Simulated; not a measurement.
Theory: DFT PBE, scalar-relativistic, plane waves, PAW. All cells share a 420 eV cutoff and Γ-centred k meshes spaced about 0.3 Å⁻¹ or finer (0.25 for metals, 2π included). No spin polarisation.

All energies are static (0 K, no zero-point motion).

Two forms of Ga3BSb2 were relaxed alike.

1. Space group P3m1 (No. 156), trigonal, a = 3.752 Å, c = 10.774 Å. Ga on its first site has 3 Sb at 2.94 Å and 3 Sb at 3.30 Å; Ga on its second site has 3 Ga at 2.73 Å and 3 Sb at 2.83 Å; Ga on its third site is surrounded by 1 B at 2.09 Å and 3 Ga at 2.73 Å; B has 1 Ga at 2.09 Å and 3 Sb at 2.29 Å; Sb on its first site is surrounded by 3 B at 2.29 Å and 3 Ga at 3.30 Å; 1 more site not described.

2. Space group P3m1 (No. 156), trigonal, a = 3.765 Å, c = 10.699 Å. Ga on its first site has 3 Ga at 2.82 Å and 3 Sb at 2.92 Å; around Ga on its second site lie 3 Ga at 2.82 Å and 3 Sb at 3.19 Å; around Ga on its third site lie 1 B at 2.09 Å and 3 Sb at 2.78 Å; around B lie 1 Ga at 2.09 Å and 3 Sb at 2.31 Å; Sb on its first site has 3 B at 2.31 Å and 3 Ga at 3.19 Å; 1 more site not described.

Task: Which form is favoured at zero pressure, and by what margin per atom?

Result: Cell 1 is lower, by 9 meV/atom. Cell 1 has space group P3m1 (No. 156), 21.9 Å³/atom and no gap on its mesh; cell 2 has space group P3m1 (No. 156), 21.9 Å³/atom and no gap. The shortest distance is 2.09 Å (Ga–B) in cell 1 and 2.09 Å (Ga–B) in cell 2. Even the lower one lies +0.25 eV/atom against the reference forms of the elements (uncorrected), so neither is stable at this level. Both come from trial cells of a structure search.

For metals, differences of a few meV/atom aren't resolved. These runs have no spin–orbit coupling, which can matter for Sb. Cells relaxed within their symmetry can be saddle points.

Wall time of the runs, where recorded: PBE cell relaxation (2 runs, 6 atoms), 8.6 to 16 min each on one thread; PBE phonon run, 16 min on 3 threads. They ran on Intel Xeon at 2.5 GHz (Skylake/Cascade Lake). Launch command of the longest: `dft run input.yaml --threads 1 --pin off --max-ram 2560MiB --backend cpu --events-out ev --progress --plain --runs-dir out`. The times give a sense of scale, and aren't a controlled comparison. The hosts were shared, so the times are rough. The program was a development build.
